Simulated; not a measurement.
LaTiO3:

```
CELL_PARAMETERS angstrom
3.92000 0.00000 0.00000
0.00000 3.92000 0.00000
0.00000 0.00000 3.92000
ATOMIC_POSITIONS crystal
La 0.00000 0.00000 0.00000
Ti 0.50000 0.50000 0.50000
O 0.00000 0.50000 0.50000
O 0.50000 0.50000 0.00000
O 0.50000 0.00000 0.50000
```

Measurements of this composition are mostly on another form, of space group No. 62.

| Property | Result |
| --- | --- |
| Program | unnamed code |
| Task | single point |
| Functional | PBE |
| Potentials or basis | built-in PAW |
| Cutoff | 420 eV (not typed: the program's choice for these potentials) |
| k mesh | 7 × 7 × 7 |
| Occupations | fermi-dirac, width 0.05 eV |
| Spin | no spin polarisation |

On this cell: pressure 5.0 GPa; largest force zero by symmetry; band gap on the k mesh none (metal or under the smearing width).

The same run follows on a disturbed copy (atoms moved at random, drawn with an rms of 0.05 Å):

```
La Ti O
1.0
     3.92000    0.00000    0.00000
     0.00000    3.92000    0.00000
     0.00000    0.00000    3.92000
La Ti O
1 1 3
Cartesian
  0.0646 -0.0602 -0.0487
  1.9199 1.9321 1.9753
  0.0063 1.9424 1.9562
  2.0342 1.9556 0.0111
  1.9670 0.0148 1.8848
```

Question: What does the disturbed cell give?

Answer: The energy (extrapolated to zero smearing) moves by +19.5 meV/atom; pressure 5.4 GPa; largest force 1.453 eV/Å; band gap on the k mesh none (metal or under the smearing width).

Forces on the atoms (eV/Å):
```
La  -0.278  0.062  0.200
Ti   1.262  0.520 -0.497
O   -0.301  0.106  0.178
O   -0.470  0.065 -0.339
O   -0.214 -0.753  0.459
```

Stress tensor (GPa, compression positive):
```
 5.47 -0.05 -0.06
-0.05  5.70  0.20
-0.06  0.20  5.10
```

Caveats: an odd number of electrons without spin polarisation forces a metal; a magnetic or distorted state may lie lower; semilocal functionals often make such compounds metallic where correlation or magnetic order opens a gap, which also shifts bond lengths.

Run times: of two timed runs behind this (PBE single point; inputs of 5 atoms), the shorter took 0.82 s of wall time and the longer 9.9 s, on 2 threads of Intel Xeon 6975P-C (Granite Rapids). Launch command: `dft run input.yaml --threads 2 --pin off --max-ram 5120MiB --backend cpu --events-out ev --progress --plain --runs-dir out`. The hosts were shared with other jobs. The program was a development build.
